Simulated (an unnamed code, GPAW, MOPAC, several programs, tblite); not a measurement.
# What each method gives for NiS2 (2H monolayer)

A free-standing 2H monolayer of NiS2, relaxed with r2SCAN in the unnamed code, was computed with several methods. The sheet's in-plane cell has a = 3.505 Å, b = 3.505 Å (γ = 120.0°), and its outermost atoms lie 2.11 Å apart along the normal. Ni is surrounded by 6 S at 2.28 Å; S is surrounded by 1 S at 2.11 Å and 3 Ni at 2.28 Å. These are computed values for a spin-unpolarised cell that may be hypothetical; none is a measurement.

```cif
data_structure
_symmetry_space_group_name_H-M 'P 1'
_symmetry_Int_Tables_number 1
_cell_length_a 3.5052
_cell_length_b 3.5052
_cell_length_c 29.7167
_cell_angle_alpha 90.000
_cell_angle_beta 90.000
_cell_angle_gamma 120.000
_cell_volume 316.19
loop_
_atom_site_label
_atom_site_type_symbol
_atom_site_fract_x
_atom_site_fract_y
_atom_site_fract_z
_atom_site_occupancy
Ni1 Ni 0.33333 0.66667 0.30286 1
S1 S 0.66667 0.33333 0.33843 1
S2 S 0.66667 0.33333 0.26729 1
```
Two periodic directions, a and b.

Gaps and times are for a single point on this cell. Times are rough, from shared hosts (Arm Neoverse V2), and each method has its own mesh and cell size. PM6 (MOPAC), PM7 (MOPAC), GFN1-xTB (tblite), GFN2-xTB (tblite) treat a cluster of cells at its zone centre, which samples few k points: where these miss a band edge, the gap comes out too large for that reason alone. Gaps from k meshes are read at a limited set of points (mesh, symmetry points, PBE's band edges), so each method's own least gap may be somewhat smaller. xTB and the PM methods were fitted mostly to molecules, and can miss a solid's gap by electronvolts. Minimal bases can be far off for gaps. The open d shell was run without spin, which may not be the ground state of these methods, hybrids least of all. d marks a direct gap, i an indirect one (no mark: not told apart), a dash a value that wasn't computed or didn't pass its checks.

```
                              method              kind      gap (eV)  atoms computed  processor time
                   GFN1-xTB (tblite)     tight binding             0              27               -
                   GFN2-xTB (tblite)     tight binding             0              27               -
                         PM7 (MOPAC)    semi-empirical          1.00              27               -
light PBE (260 eV and a coarse mesh)  light plane-wave  overlap 0.17               3           3.1 s
              PBE/single zeta (GPAW)       small basis        0.06 d               3               -
                                 PBE         semilocal  overlap 0.14               3            12 s
                         PM6 (MOPAC)    semi-empirical          4.34              27               -
                              r2SCAN         semilocal  overlap 0.10               3            35 s
```

With PBE and r2SCAN the bands overlap or touch, or nearly. Semilocal functionals can close a real gap, so this doesn't show a metal; small gaps of other methods may in turn close between the points read or with spin-orbit coupling, and the solid may be a semimetal.
